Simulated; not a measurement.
# KYS2: the cost of one run

Code: an electronic-structure code. PAW datasets, plane waves. Spin-unpolarised throughout. Whether this structure exists isn't addressed.

### 1 The cell

The unstrained cell was relaxed with r2SCAN; in each strained cell the atoms were relaxed again with r2SCAN. Names of k-points are those of the unstrained zone, where strain can split equivalent points. First state: no strain.

The symmetry is R-3m (No. 166, trigonal); a = 4.044 Å, c = 21.939 Å in the conventional setting, 25.89 Å³ an atom. Near K stand 6 S at 3.19 Å; near Y stand 6 S at 2.77 Å; near S stand 3 Y at 2.77 Å and 3 K at 3.19 Å.

The structure in full:

```
K Y S
1.0
     2.02188    1.16733    7.31288
    -2.02188    1.16733    7.31288
     0.00000   -2.33466    7.31288
K Y S
1 1 2
Direct
  0.00000 0.00000 0.00000
  0.50000 0.50000 0.50000
  0.23429 0.23429 0.23429
  0.76571 0.76571 0.76571
```

### 2 No strain: PBE

input.yaml

```yaml
crystal:
  lattice:
    - [2.0218760285, 1.1673306693, 7.3128841535]
    - [-2.0218760285, 1.1673306693, 7.3128841535]
    - [0.0, -2.3346613386, 7.3128841535]
  atoms:
    - { symbol: K, position: [1.0, 0.0, 0.0] }
    - { symbol: "Y", position: [0.5, 0.5, 0.5] }
    - { symbol: S, position: [0.2342857407, 0.2342857407, 0.2342857407] }
    - { symbol: S, position: [0.7657142593, 0.7657142593, 0.7657142593] }
kpoints:
  mp_grid: { grid: [8, 8, 8] }
  band_path:
    path:
      - [0.0, 0.0, 0.0]
      - [0.5, 0.5, 0.5]
      - [0.8163462372, 0.1836537628, 0.5]
      - [0.5, -0.1836537628, 0.1836537628]
      - [0.5, 0.0, 0.0]
      - [0.3418268814, -0.3418268814, 0.0]
      - [0.6581731186, 0.0, 0.3418268814]
      - [0.5, 0.0, 0.5]
      - [0.0, 0.5, 0.5]
    npoints: 1
hamiltonian:
  xc: pbe
scf:
  occupations: { method: fermi_dirac, width: 0.02 }
  n_extra_bands: 5
output:
  forces: true
  stress: true
  eigenvalues: true
```

Launch:

```
> dft run input.yaml --threads 2 --pin off --max-ram 2211MiB --backend cpu --events-out ev --progress --plain --runs-dir out
```

**Question.** How long does this run take on 2 threads of Arm Neoverse N1, shared host, and how much memory does it need?

About 8.9 s, with a peak of 0.49 GiB.
